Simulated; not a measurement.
## Structures of Tl$_{2}$H: which is lowest?

Plane-wave DFT with scalar-relativistic PAW potentials, cutoff 420 eV, Γ-centred meshes chosen by cell and gap, Gaussian smearing with energies taken to zero width. Every cell was relaxed (cell and atoms) in a run of its own, within the symmetry of its start. Functional: PBE.

Relaxed structures (starts from databases or built by putting these elements on another compound's sites):
A. Fd-3m, 6 atoms in the computed cell, a = 10.382 Å; sites (symmetry × multiplicity) Tl .-3m × 16, H -43m × 8; start: built
B. R3m, 3 atoms in the computed cell, a = 3.573 Å, c = 19.579 Å; sites (symmetry × multiplicity) Tl 3m × 3 + 3m × 3, H 3m × 3; start: built
C. P-3m1, 3 atoms in the computed cell, a = 3.578 Å, c = 6.336 Å; sites (symmetry × multiplicity) Tl 3m. × 2, H -3m. × 1; start: built

**Question.** Rank them by energy. Could pressure change the order?

**Answer.**
| structure | group | E − E(lowest) (meV/atom) | V (Å³/atom) | gap on mesh (eV) |
| --- | --- | --- | --- | --- |
| C | P-3m1 | 0.0 | 23.41 | 0.00 |
| B | R3m | 35 | 24.05 | 0.00 |
| A | Fd-3m | 416 | 46.63 | 0.00 |

C is lowest, 35 meV/atom under B. The lowest is also the densest of these, so pressure wouldn't bring one of the others in at first order. Other structures may lie lower than all of these, and vibrations aren't counted.

Spin-orbit coupling is left out, which matters for the bands of heavy elements. For Tl, Pb and Bi spin-orbit coupling shifts energies too.

Cost: 3 timed runs behind this (PBE cell relaxation; inputs of 3 to 6 atoms) needed 37 s to 3.6 min of wall time each, on one thread of Arm Neoverse V1 or Arm Neoverse V2. Launch command: `dft run input.yaml --threads 1 --pin off --max-ram 2560MiB --backend cpu --events-out ev --progress --plain --runs-dir out`. The hosts were shared, so the times are rough. The program was a development build.
